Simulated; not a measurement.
**CaMn2P2 (P-3m1): equation of state**

The task here is to estimate one member of a computed series from the others.

Computed with an electronic-structure code (DFT PBE, scalar-relativistic, plane waves, PAW, unless a step's input says otherwise).

These runs use a low cutoff (300 eV) and a coarse mesh on purpose, to show what cheap settings give: their numbers aren't properties of the material.

### The starting structure

It takes space group P-3m1 (No. 164, trigonal). Conventional cell: a = 3.800 Å, b = 3.800 Å, c = 6.752 Å, α = 90.00°, β = 90.00°, γ = 120.00°. Ca (site symmetry -3m) has 6 P at 2.90 Å as nearest neighbours. Mn (site symmetry 3m) is surrounded by 4 P at 2.27 to 2.30 Å. P (site symmetry 3m) is surrounded by 4 Mn at 2.27 to 2.30 Å and 3 Ca at 2.90 Å.

As a file:

```
Ca Mn P
1.0
     3.79986    0.00000    0.00000
    -1.89993    3.29078    0.00000
     0.00000    0.00000   13.50456
Ca Mn P
2 4 4
Direct
  0.00000 0.00000 0.00000
  0.00000 0.00000 0.50000
  0.33333 0.66667 0.30866
  0.66667 0.33333 0.19134
  0.33333 0.66667 0.80866
  0.66667 0.33333 0.69134
  0.33333 0.66667 0.14073
  0.66667 0.33333 0.35927
  0.33333 0.66667 0.64073
  0.66667 0.33333 0.85927
```

This cell comes from an earlier session at PBE: 16.887 Å³/atom at 0.00 GPa, on a 6×6×2 mesh. The large moments point both ways and cancel.

Volume factors to run: 0.980, 1.020, 0.960, 1.040.

Set-up of the first run:

File input.yaml:

```yaml
crystal:
  lattice:
    - [3.7743590439, 0.0, 0.0]
    - [-1.8871795219, 3.268690815, 0.0]
    - [0.0, 0.0, 13.413924016]
  atoms:
    - { symbol: Ca, position: [0.0, 0.0, -1.38e-08] }
    - { symbol: Mn, position: [0.3333333333, 0.6666666667, 0.3086594041], spin: 2.1 }
    - { symbol: Mn, position: [0.6666666667, 0.3333333333, 0.1913405959], spin: 2.1 }
    - { symbol: P, position: [0.3333333333, 0.6666666667, 0.1407301935] }
    - { symbol: P, position: [0.6666666667, 0.3333333333, 0.3592698065] }
    - { symbol: Ca, position: [0.0, 0.0, 0.5000000138] }
    - { symbol: Mn, position: [0.3333333333, 0.6666666667, 0.8086593854], spin: -2.1 }
    - { symbol: Mn, position: [0.6666666667, 0.3333333333, 0.6913406146], spin: -2.1 }
    - { symbol: P, position: [0.3333333333, 0.6666666667, 0.6407301939] }
    - { symbol: P, position: [0.6666666667, 0.3333333333, 0.8592698061] }
basis:
  ecutwfc: 300
  ecutrho_ratio: 4
kpoints:
  mp_grid: { grid: [6, 6, 2] }
hamiltonian:
  xc: pbe
scf:
  occupations: { method: gaussian, width: 0.05 }
output:
  forces: true
  stress: true
  eigenvalues: true
  populations: true
magnetization:
  spin_polarized: true
relax:
  f_tol: 0.01
  max_steps: 40
  cell: { stress_tol: 0.1, fix: [volume] }
```

Run with:

```bash
$ dft run input.yaml --threads 2 --pin off --max-ram 5120MiB --backend cpu --events-out ev --progress --plain --runs-dir out
```

Among the steps run: Volume × 0.980; Volume × 1.020; Scaling the volume by 0.960; Scaling the volume by 1.040.

One table of the session follows, with a row left open; its other results are not shown here.

It belongs to the step «Energy and pressure against volume». 

```
volume (Å³/atom)  energy (meV/atom)  pressure (GPa)  moment of atom 2 (μB)
          16.211               8.29            4.04                   1.81
          16.549               2.25            1.86                   1.85
          16.887               0.00            0.00                   1.91
          17.225                  ?               ?                      ?
          17.562               5.83           -2.92                   2.07
```

Estimate the missing values for volume (Å³/atom) = 17.225.

Worked estimate for «energy (meV/atom)». A straight line through the neighbours (16.887, 0.00) and (17.562, 5.83) gives 0.00 + (5.83 − 0.00) × (17.225 − 16.887) / (17.562 − 16.887) = 2.92; a parabola fitted to 3 rows on both sides gives 1.20.

The run gave: energy (meV/atom): 2.40; pressure (GPa): -1.48; moment of atom 2 (μB): 2.00. In «energy (meV/atom)» the line misses by +0.52 and the parabola by -1.20.

To keep in mind: Warnings in the runs' records: cutoff below recommended, anti translation declined, stability check not made.

Run times: 5 of the runs behind this (inputs of 10 atoms) took 47 to 53 s of wall time each (median 49 s), on 2 threads of AMD EPYC 7R43 (Zen 3). The hosts were shared, so the times are rough. The program was a development build.
